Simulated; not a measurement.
All numbers below come from an electronic-structure code, DFT PBE, scalar-relativistic, plane waves, PAW. Several structures of LiSi2N2 were relaxed, and the powder pattern of one of them was computed from 10° to 70° in 2θ (λ = 1.5406 Å; lines under 1 % are left out).

Cu Kα1 powder pattern (kinematic, no thermal factors).
| 2θ (°) | relative intensity |
| --- | --- |
| 18.08 | 55 |
| 25.67 | 3 |
| 28.76 | 100 |
| 30.43 | 9 |
| 35.62 | 12 |
| 36.62 | 5 |
| 40.22 | 15 |
| 41.13 | 16 |
| 42.37 | 13 |
| 47.22 | 12 |
| 52.01 | 7 |
| 52.76 | 5 |
| 56.23 | 2 |
| 57.22 | 28 |
| 62.13 | 12 |
| 63.32 | 6 |
| 63.72 | 5 |
| 66.44 | 2 |
| 67.48 | 2 |
| 69.00 | 4 |

Task: Which structure gives it?
A.

```cif
data_structure
_symmetry_space_group_name_H-M 'P4/mbm'
_symmetry_Int_Tables_number 127
_cell_length_a 6.9345
_cell_length_b 6.9345
_cell_length_c 2.9352
_cell_angle_alpha 90.000
_cell_angle_beta 90.000
_cell_angle_gamma 90.000
_cell_volume 141.14
loop_
_atom_site_label
_atom_site_type_symbol
_atom_site_symmetry_multiplicity
_atom_site_Wyckoff_symbol
_atom_site_fract_x
_atom_site_fract_y
_atom_site_fract_z
_atom_site_occupancy
Li1 Li 2 a 0.00000 0.00000 0.00000 1
Si1 Si 4 g 0.38501 0.88501 0.00000 1
N1 N 4 h 0.29826 0.79826 0.50000 1
```

B.

```cif
data_structure
_symmetry_space_group_name_H-M 'Pm'
_symmetry_Int_Tables_number 6
_cell_length_a 4.9330
_cell_length_b 2.8868
_cell_length_c 8.5364
_cell_angle_alpha 90.000
_cell_angle_beta 91.408
_cell_angle_gamma 90.000
_cell_volume 121.53
loop_
_atom_site_label
_atom_site_type_symbol
_atom_site_symmetry_multiplicity
_atom_site_Wyckoff_symbol
_atom_site_fract_x
_atom_site_fract_y
_atom_site_fract_z
_atom_site_occupancy
Li1 Li 1 b 0.46713 0.50000 0.02631 1
Li2 Li 1 a 0.01530 0.00000 0.00520 1
Si1 Si 1 b 0.82060 0.50000 0.27810 1
Si2 Si 1 a 0.32178 0.00000 0.27415 1
Si3 Si 1 a 0.67537 0.00000 0.59949 1
Si4 Si 1 b 0.18235 0.50000 0.74839 1
N1 N 1 b 0.84548 0.50000 0.65562 1
N2 N 1 a 0.35442 0.00000 0.67652 1
N3 N 1 a 0.65932 0.00000 0.38292 1
N4 N 1 b 0.15824 0.50000 0.35330 1
```

C.

```cif
data_structure
_symmetry_space_group_name_H-M 'I4/mmm'
_symmetry_Int_Tables_number 139
_cell_length_a 3.6620
_cell_length_b 3.6620
_cell_length_c 7.4873
_cell_angle_alpha 90.000
_cell_angle_beta 90.000
_cell_angle_gamma 90.000
_cell_volume 100.41
loop_
_atom_site_label
_atom_site_type_symbol
_atom_site_symmetry_multiplicity
_atom_site_Wyckoff_symbol
_atom_site_fract_x
_atom_site_fract_y
_atom_site_fract_z
_atom_site_occupancy
Li1 Li 2 a 0.00000 0.00000 0.00000 1
Si1 Si 4 e 0.00000 0.00000 0.33768 1
N1 N 4 d 0.00000 0.50000 0.25000 1
```

Result: A. Its strongest line, at 2θ = 28.76°, has d = λ/(2 sin θ) = 3.101 Å and is the (2 1 0) reflection of the conventional P4/mbm cell with a = 6.935 Å, c = 2.935 Å. The others have their strongest lines at 10.4° (B); 43.9° (C).

The cells needn't be stable.
